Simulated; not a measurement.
input.yaml

```yaml
crystal:
  lattice:
    - [0.0, 1.9878987876, 1.9878987876]
    - [1.9878987876, 0.0, 1.9878987876]
    - [1.9878987876, 1.9878987876, 0.0]
  atoms:
    - { symbol: P, position: [0.0, 0.0, 0.0] }
hamiltonian:
  xc: pbe
  pseudopotentials:
    kind: paw
    paw:
      P: "pseudopotentials/P.paw"
basis:
  ecutwfc: 420
  fft_grid_basis: typed
kpoints:
  mp_grid: { grid: [16, 16, 16], shift: [0, 0, 0] }
magnetization:
  spin_polarized: false
scf:
  occupations: { method: fermi_dirac, width: 0.1 }
  lower_state_search: "off"
output:
  stress: true
```

and its output:

```
Engine: dft, x86_64-unknown-linux-gnu
Pseudopotentials: kind: paw
Pseudopotential: P, paw, valence charge 5, recommended cutoff 420 eV (normal) 
Functional definition: PBE
  parameter kappa = 0.804
  parameter beta = 0.06672455060314922
  exchange = pbe_x(kappa = kappa, mu = beta*pi^2/3)
  correlation = pbe_c(beta = beta)
Crystal: 1 atoms, lattice volume = 15.711 Å³
Basis set: ecut = 420 eV, 331 PW (Γ)
Bands: 7, of which v1, the nominal top of the filled ones, is band 3 counted from 1 (2 counted from 0)
Symmetry: 48 space group operations
Space group: Fm-3m (ITA 225), of the structure as read, at distance tolerance 2.5e-5 Å
k-points: 145 of 4096
Non-local potential: P, projectors of the file, l = 0: 2, l = 1: 2, l = 2: 2
PAW form: soft (Blöchl's): semilocal exchange-correlation on the pseudo side does not see the compensation charge
PAW one-centre angular grid: P, 110 points (default); XC on 64 Gauss nodes
Initial density: superposition of atomic densities (neutral atoms: chi_scale 0, normalization atom), corrected by the library's trained network
Initial wavefunctions: pseudopotential atomic-orbital guess
Functional: x = pbe(κ = 0.804, μ = 0.2195149727645171), c = pbe(β = 0.06672455060314922)
SCF iter   1: F=—  HF=-754.814410 eV  |F-HF|=—  |Δ(HF+E_count)|=         —  Δρ=1.61e-3  dr2=2.45e-4  ethr=1.77e-3  ⟨swp⟩=6.4  Hψ=9779  notcnv=0
SCF iter   2: F=—  HF=-754.814657 eV  |F-HF|=—  |Δ(HF+E_count)|=   2.47e-4  Δρ=8.54e-4  dr2=7.37e-5  ethr=4.90e-6  ⟨swp⟩=2.2  Hψ=2471  notcnv=0
SCF iter   3: F=—  HF=-754.814715 eV  |F-HF|=—  |Δ(HF+E_count)|=   5.85e-5  Δρ=1.79e-4  dr2=5.30e-6  ethr=1.47e-6  ⟨swp⟩=2.3  Hψ=1348  notcnv=0
SCF iter   4: F=—  HF=-754.814713 eV  |F-HF|=—  |Δ(HF+E_count)|=   2.15e-6  Δρ=7.57e-5  dr2=8.93e-7  ethr=1.06e-7  ⟨swp⟩=1.8  Hψ=1210  notcnv=0
iter 5 did not close the SCF: its close was put off for the readings that it lacked (scf_convergence_deferred on its scf_iter line)
SCF iter   5: F=-754.814713 eV  HF=-754.814713 eV  |F-HF|=7.60e-9  |Δ(HF+E_count)|=   4.45e-7  Δρ=9.40e-6  dr2=1.42e-8  ethr=1.79e-8  ⟨swp⟩=2.1  Hψ=1350  notcnv=0
SCF iter   6: F=-754.814713 eV  HF=-754.814713 eV  |F-HF|=1.39e-9  |Δ(HF+E_count)|=   4.70e-9  Δρ=3.74e-6  dr2=2.29e-9  ethr=2.85e-10  ⟨swp⟩=1.4  Hψ=2841  notcnv=0
SCF 1 converged in 6 iterations: F = -754.814713 eV  dr2 = 2.29e-9
SCF converged after 6 iterations
Free energy (F): -754.814713 eV
Harris-Foulkes:  -754.814713 eV  (|F-HF|=1.39e-9)
Internal energy: -754.795369 eV  (E = F + TS)
E sigma→0 (E₀):  -754.805041 eV
Entropy (-TS):   -0.019343 eV (-19.343 meV/atom)
Fermi energy:    9.969587 eV
--- Per-component energies (eV) ---
  E_band       = 19.027875
  E_kinetic    = 67.642675
  E_local      = -22.388732  (includes V_loc(G=0)·N_el)
  E_nonlocal   = 33.518085
  E_hartree    = 3.596822
  E_xc         = -60.428337
  E_vxc        = -59.517714  (∫ρ·V_xc dr)
  E_paw        = -569.166250  (= ΣΔE_a)
  E_vpaw       = -7.420248  (= ΣTr[D̂ρ^β])
  E_aug_tail   = 0.000003  (compensation charges beyond the density's cutoff)
  E_ewald      = -207.569636
  E_smearing   = -0.019343  (= −TS)
  E_closure    = 0.000000  (closes the sum)
  Σ components = -754.814713   (vs F -754.814713, Δ=0.00e0)
--- Stress (GPa, compression-positive) ---
       -5.987533      -0.000000      -0.000000
        0.000000      -5.987533       0.000000
       -0.000000       0.000000      -5.987533
  P = ⅓ Tr σ = -5.9875 GPa (-59.875 kbar)
```

Launched by

```sh
dft run input.yaml --threads 1 --pin off --max-ram 3584MiB --backend cpu --events-out ev --progress --plain --runs-dir out
```

On 1 thread of Intel(R) Xeon(R) Platinum 8259CL CPU @ 2.50GHz (Skylake/Cascade Lake) (shared host) this took about 1.4 s of wall time and 1.4 s of CPU time.
